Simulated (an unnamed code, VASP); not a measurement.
**One calculation of SiSe2, two programs**

```
CELL_PARAMETERS angstrom
0.00000 3.18458 3.18458
3.18458 0.00000 3.18458
3.18458 3.18458 0.00000
ATOMIC_POSITIONS crystal
Si 0.00000 0.00000 0.00000
Se 0.25000 0.25000 0.25000
Se 0.75000 0.75000 0.75000
```

Alike in both runs: task electric field gradients; functional PBE; k mesh 11 × 11 × 11; occupations fermi-dirac, width 0.03 eV; no spin polarisation.

|  | VASP | unnamed code |
| --- | --- | --- |
| version | VASP 6.6.1 | unnamed code |
| potentials or method | VASP PAW PBE potentials, release 64 (Si, Se), cutoff 520 eV | all-electron PAW with datasets made for the crystal, scalar-relativistic |

```csv
,VASP,unnamed code,unnamed code less VASP
pressure (GPa),0.1,0.0,-0.05
Vzz of the field gradient on the site that differs most (V/Å²),0.0,0.0,0.00
```

The unnamed code ran all-electron here, so the differences hold the error of VASP's frozen core and of both bases.
